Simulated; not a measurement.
A crystal relaxed with r2SCAN in a PAW code has space group P4/mmm (No. 123) and a = 3.557 Å, c = 4.592 Å.

```
atom  site       x       y       z
  Xx    1a  0.0000  0.0000  0.0000
   O    1b  0.0000  0.0000  0.5000
  La    1d  0.5000  0.5000  0.5000
   O    1c  0.5000  0.5000  0.0000
```

The r2SCAN gap is indirect, 1.76 eV (M to Γ), below the direct gap of 1.84 eV at Γ. HSE06 gives an indirect gap of 2.65 eV, from M to Γ; the least direct gap is 2.74 eV at Γ. The PBE gap is indirect, 1.41 eV (M to Γ), below the direct gap of 1.49 eV at Γ. Meshes: r2SCAN 8×8×6, HSE06 6×6×4, PBE 8×8×6. r2SCAN's ε∞ is 3.8 along x and y, 4.3 along z.

Q: Which element is Xx?
A. Rb
B. H
C. Li
D. Cs

A: C. Xx is Li: an ordered 4-atom cell of LiLaO2 on the rocksalt lattice (P4/mmm). Li has 6 O at 2.30–2.52 Å; O has 2 Li at 2.30 Å and 4 La at 2.52 Å; La has 6 O at 2.30–2.52 Å; O has 2 La at 2.30 Å and 4 Li at 2.52 Å.

The calculation is spin-unpolarised, and the structure need not be a phase that has been made.

Spin-orbit coupling is left out.

The meshes of the hybrids are coarse, so their gaps aren't converged to the digits shown.

Timing: 8 timed runs behind this (inputs of 4 atoms) needed 2.1 to 77 s of wall time each (median 19 s), on 2 threads (processor not recorded). Among them: PBE band structure, 3.4 s; r2SCAN single point, 5.6 s; PBE relaxation, 21 s; HSE06 single point, 77 s. The times give a sense of scale, and aren't a controlled comparison. The program was a development build.
